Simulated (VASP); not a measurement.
A run of VASP 6.6.1 is set up as follows.

The input INCAR:

```
SYSTEM = PtS
PREC     = Accurate       ! precision mode
ENCUT    = 600            ! plane-wave cutoff, eV
EDIFF    = 1E-7           ! SCF threshold, eV
ISMEAR   = 0              ! smearing method
SIGMA    = 0.1            ! smearing width, eV
LREAL    = .False.        ! projectors in reciprocal space
LASPH    = .True.         ! aspherical terms in the spheres
NELM     = 100            ! most SCF steps
ALGO     = Normal         ! electronic algorithm
ISIF     = 3              ! what is computed and relaxed
LWAVE    = .False.        ! write WAVECAR
LCHARG   = .False.        ! write CHGCAR
GGA      = PE             ! functional
IBRION   = 2              ! ionic algorithm
NSW      = 90             ! ionic steps
EDIFFG   = -0.04          ! ionic threshold
```

File KPOINTS:

```
regular mesh
0
Gamma
  6 6 4
  0 0 0
```

POSCAR

```
PtS
1.0
    3.5723306000      0.0000000000      0.0000000000
   -1.7861653000      3.0937290500      0.0000000000
    0.0000000000      0.0000000000      5.8857348400
Pt S
2 2
Direct
    0.0000000000      0.0000000000      0.0000000000
    0.0000000000      0.0000000000      0.5000000000
    0.3333333300      0.6666666700      0.7500000000
    0.6666666700      0.3333333300      0.2500000000
```

Potentials or basis: VASP PAW PBE potentials, release 64 (Pt, S).

Launch:

```console
$ cat potpaw_PBE.64/Pt/POTCAR potpaw_PBE.64/S/POTCAR > POTCAR
$ mpirun -np 1 vasp_std > vasp.out
```

Q: What does it give for the relaxed cell?

A: a = 3.749 Å, b = 3.749 Å, c = 5.537 Å, α = 90.00°, β = 90.00°, γ = 120.00°.

Q: Predict the band gap on the k mesh.

A: None (metal or under the smearing width).

Stress tensor (GPa, compression positive):
```
0.02 0.00 0.00
0.00 0.02 0.00
0.00 0.00 0.13
```

The run has no spin-orbit coupling, so splittings on Pt are missing.

Time and hardware: the PBE cell relaxation behind this (4 atoms in its input) took 5.1 min of wall time on one MPI rank of AMD EPYC 7R13 (Zen 3). The host was shared with other jobs, which can slow a run.
